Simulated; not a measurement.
The calculation used an electronic-structure code, DFT PBE, scalar-relativistic, plane waves, PAW. Settings: cutoff 420 eV, Γ-centred meshes spaced at most about 0.3 Å⁻¹, and about 0.25 Å⁻¹ or finer for metals (2π included), Gaussian smearing. Spin is collinear in cells that carry moments; the others ran without spin or lost their moments.

Temperature and zero-point effects are left out.

Question: Order these relaxed structures of MnB4W by energy, lowest first, with the energy over the lowest of them.
1.
(parallel moments up to 2.0 μB)
```xyz
6
Lattice="3.0091 0.0000 0.0000 -1.5046 2.6060 0.0000 0.0000 0.0000 6.3093" Properties=species:S:1:pos:R:3 pbc="T T T"
Mn    0.0000    0.0000    0.0000
B     1.5046    0.8687    4.8201
B     1.5046    0.8687    1.4892
B     0.0000    1.7373    4.8201
B     0.0000    1.7373    1.4892
W     0.0000    0.0000    3.1546
```

2.
(no moments)
```xyz
12
Lattice="2.9820 0.0000 0.0000 -1.4910 2.5824 0.0000 0.0000 0.0000 13.1744" Properties=species:S:1:pos:R:3 pbc="T T T"
Mn    0.0000    0.0000   11.8558
Mn    0.0000    0.0000    1.3186
B     0.0000    1.7216    2.7488
B     0.0000    0.0000    3.3870
B     1.4910    0.8608    6.5872
B     0.0000    0.0000    6.5872
B     0.0000    1.7216   10.4256
B     0.0000    0.0000    9.7874
B     1.4910    0.8608    0.0000
B     0.0000    1.7216    0.0000
W     0.0000    1.7216    4.9483
W     0.0000    1.7216    8.2261
```

3.
(parallel moments up to 0.2 μB)
```xyz
6
Lattice="2.8707 0.0000 0.0000 -1.4353 2.4861 0.0000 0.0000 0.0000 7.3571" Properties=species:S:1:pos:R:3 pbc="T T T"
Mn    0.0000    0.0000    0.0000
B     0.0000    0.0000    5.3006
B     1.4353    0.8287    5.9699
B     1.4353    0.8287    1.3872
B     0.0000    0.0000    2.0564
W     1.4353    0.8287    3.6785
```

Answer: 2 (0 meV/atom), 3 (14 meV/atom), 1 (107 meV/atom). Forms: cell 2 P-6m2; cell 3 P-6m2; cell 1 P6/mmm. Counting B atoms around Mn and W (those within 1.25 times the shortest such distance or 1.15 times the sum of covalent radii): cell 2 has Mn 10, W 10; cell 3 has Mn 8, W 8; cell 1 has Mn 12, W 12. Cell 2 holds B–B nets (shortest 1.72 Å); cell 3 holds B–B nets (shortest 1.79 Å); cell 1 holds B–B nets (shortest 1.74 Å). All come from invented guesses. The lowest form computed is the arrangement of cell 2 with opposed moments near 1.3 μB (P-6m2), 9 meV/atom below it.

The k mesh leaves some 4 meV/atom of noise in the energy of each metallic cell. Spin–orbit coupling, which can matter for W, is left out. The magnetic state reached may not be the lowest. Cells relaxed within their symmetry can be saddle points. Some types were kept out of the candidates beforehand, so the set may lack a known form.
